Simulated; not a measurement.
Cost of a DFT run on SnSO4

```yaml
crystal:
  lattice:
    - [8.799, 0.0, 0.0]
    - [0.0, 5.319, 0.0]
    - [0.0, 0.0, 7.115]
  atoms:
    - { symbol: Sn, position: [0.2143782014, 0.25, 0.2159161872] }
    - { symbol: Sn, position: [0.2856217986, 0.75, 0.7159161872] }
    - { symbol: Sn, position: [0.7143782014, 0.25, 0.2840838128] }
    - { symbol: Sn, position: [0.7856217986, 0.75, 0.7840838128] }
    - { symbol: S, position: [0.0724104446, 0.25, 0.6825557937] }
    - { symbol: S, position: [0.4275895554, 0.75, 0.1825557937] }
    - { symbol: S, position: [0.5724104446, 0.25, 0.8174442063] }
    - { symbol: S, position: [0.9275895554, 0.75, 0.3174442063] }
    - { symbol: O, position: [0.9192495342, 0.25, 0.6002166259] }
    - { symbol: O, position: [0.5807504658, 0.75, 0.1002166259] }
    - { symbol: O, position: [0.4192495342, 0.25, 0.8997833741] }
    - { symbol: O, position: [0.0807504658, 0.75, 0.3997833741] }
    - { symbol: O, position: [0.1980606185, 0.25, 0.5385201606] }
    - { symbol: O, position: [0.3019393815, 0.75, 0.0385201606] }
    - { symbol: O, position: [0.6980606185, 0.25, 0.9614798394] }
    - { symbol: O, position: [0.8019393815, 0.75, 0.4614798394] }
    - { symbol: O, position: [0.0936570499, 0.0200262576, 0.8033444591] }
    - { symbol: O, position: [0.4063429501, 0.9799737424, 0.3033444591] }
    - { symbol: O, position: [0.5936570499, 0.4799737424, 0.6966555409] }
    - { symbol: O, position: [0.9063429501, 0.5200262576, 0.1966555409] }
    - { symbol: O, position: [0.9063429501, 0.9799737424, 0.1966555409] }
    - { symbol: O, position: [0.5936570499, 0.0200262576, 0.6966555409] }
    - { symbol: O, position: [0.4063429501, 0.5200262576, 0.3033444591] }
    - { symbol: O, position: [0.0936570499, 0.4799737424, 0.8033444591] }
kpoints:
  mp_grid: { grid: [3, 5, 4] }
scf:
  occupations: { method: fermi_dirac, width: 0.02 }
hamiltonian:
  xc: r2scan
  pseudopotentials: { kind: paw }
output:
  forces: true
  stress: true
  populations: true
  efg:
    quadrupole_moments_barn: { Sn: -0.132, S: -0.0694, O: -0.02558 }
    contact_densities: true
```

The quadrupole moment typed for Sn is that of the 23.9 keV Mössbauer state of ¹¹⁹Sn; the ground state has I = 1/2 and no quadrupole moment.

```sh
dft run input.yaml --threads 1 --pin off --max-ram 3072MiB --backend cpu --events-out ev --progress --plain --runs-dir out
```

It runs on 1 thread of Arm Neoverse V2 (aarch64; 8 cores open to the job, memory cap 3.0 GiB, no GPU), a shared host with a load of 0.4 a core.

Question: How much time and memory should be set aside?

Answer: About 2.3 min of wall time (2.3 min of CPU time) and 1.5 GiB. The run holds 176 valence electrons in 112 bands, about 8435 plane waves a k-point and 18 irreducible k-points, and took 8 SCF iterations. Times on a shared host vary by tens of per cent.
